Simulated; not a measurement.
Rb2PdCl6: reading a single point

```xyz
9
Lattice="0.0000 4.7805 4.7805 4.7805 0.0000 4.7805 4.7805 4.7805 0.0000" Properties=species:S:1:pos:R:3 pbc="T T T"
Pd    0.0000    0.0000    0.0000
Rb    2.3903    2.3903    2.3903
Rb    7.1708    7.1708    7.1708
Cl    2.3903    4.7805    4.7805
Cl    4.7805    2.3903    4.7805
Cl    7.1708    4.7805    4.7805
Cl    4.7805    7.1708    4.7805
Cl    4.7805    4.7805    2.3903
Cl    4.7805    4.7805    7.1708
```

Method: r2SCAN, no spin polarisation; PAW, plane waves to 500 eV, 5×5×5 Γ-centred mesh, fermi-dirac occupations (width 0.0187 eV), atoms fixed.

(1) What is the character of the valence top and the conduction bottom?

(2) What does the stress say?

(3) Is there a gap, and of what kind?

(4) Is it stable against the elements?

(5) How is the charge shared?

(6) Where is the largest force?

(7) What do density and ELF say about some of the short contacts?

Origin: a known structure type with other elements, at an estimated volume, so it need not be a known compound.

Results:

(1) Within 0.7 eV of the edges, the states project mainly on Cl p (90 %) below the gap and on Cl p (61 %) and Pd d (35 %) above it.

(2) The pressure is 0.5 GPa (compression positive), so with the atoms held at these fractions the cell would first expand; the forces are large, so a full relaxation may end otherwise.

(3) The gap is 0.81 eV, indirect (the least direct gap found is 0.84 eV).

(4) -1.38 eV an atom against the elements' usual phases (free molecules for gases, crystals otherwise, with no correction for O₂ or N₂), so it is bound against them; other compounds may still compete. Relaxing would lower it.

(5) Bader charges in e: Rb +0.87, Pd +1.00, Cl -0.46. In the mean Pd gives up most and Cl takes most.

(6) The largest is on Cl4 (and as large on other atoms): 0.88 eV/Å, components (-0.88, 0.00, 0.00). It makes 0° with the line to a nearest neighbour, Pd1 at 2.39 Å, pointing towards it.

(7) Pd–Cl at 2.39 Å: least valence density 0.54 e/Å³ and ELF 0.27 there. Rb–Cl at 3.38 Å: least valence density 0.06 e/Å³ and ELF 0.03 there, a closed-shell (ionic or weak) contact. These are pseudo-fields; inside the PAW spheres they differ from the all-electron ones.

The run behind this (9 atoms in its input) took 56 s of wall time on one thread (processor not recorded). The program was a development build.
